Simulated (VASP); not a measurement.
System: NbC (rock salt type, first atom moved by 0.06 Å along [111]), 2 atoms in the cell.

```
CELL_PARAMETERS angstrom
0.00000 2.24500 2.24500
2.24500 0.00000 2.24500
2.24500 2.24500 0.00000
ATOMIC_POSITIONS crystal
Nb 0.00772 0.00772 0.00772
C 0.50000 0.50000 0.50000
```

Code and potentials: VASP, Nb_sv/C, 520 eV. Settings: k-mesh 4×4×4 Γ-centred; Fermi–Dirac smearing of 0.1 eV; no spin polarisation. For HSE06: HFSCREEN = 0.208; HFRCUT = 0; PRECFOCK = Normal.

Plain PBE gives:

- Pressure: 0.57 GPa

```csv
atom,Fx (eV/Å),Fy (eV/Å),Fz (eV/Å)
Nb1,-0.201,-0.201,-0.201
C2,0.201,0.201,0.201
```

What changes under HSE06?

The pressure goes down by 7.33 GPa to -6.76 GPa; the forces move by 22 meV/Å (rms):

| atom | Fx (eV/Å) | Fy (eV/Å) | Fz (eV/Å) |
| --- | --- | --- | --- |
| Nb1 | -0.188 | -0.188 | -0.188 |
| C2 | 0.188 | 0.188 | 0.188 |

VASP prints the stress at a fixed plane-wave basis, so it holds the Pulay stress of this cutoff.

The k-mesh is coarse, so these values belong to this mesh and can lie far from the converged ones. Potentials made with PBE were used with another functional (at least in: VASP, Nb_sv/C, 520 eV (HSE06)).

Timing: of two timed runs behind this (inputs of 2 atoms), the shorter took 3.5 s of wall time and the longer 4.3 min, on one MPI rank (processor not recorded). Launch command: `vasp_std`. The hosts were shared with other jobs.
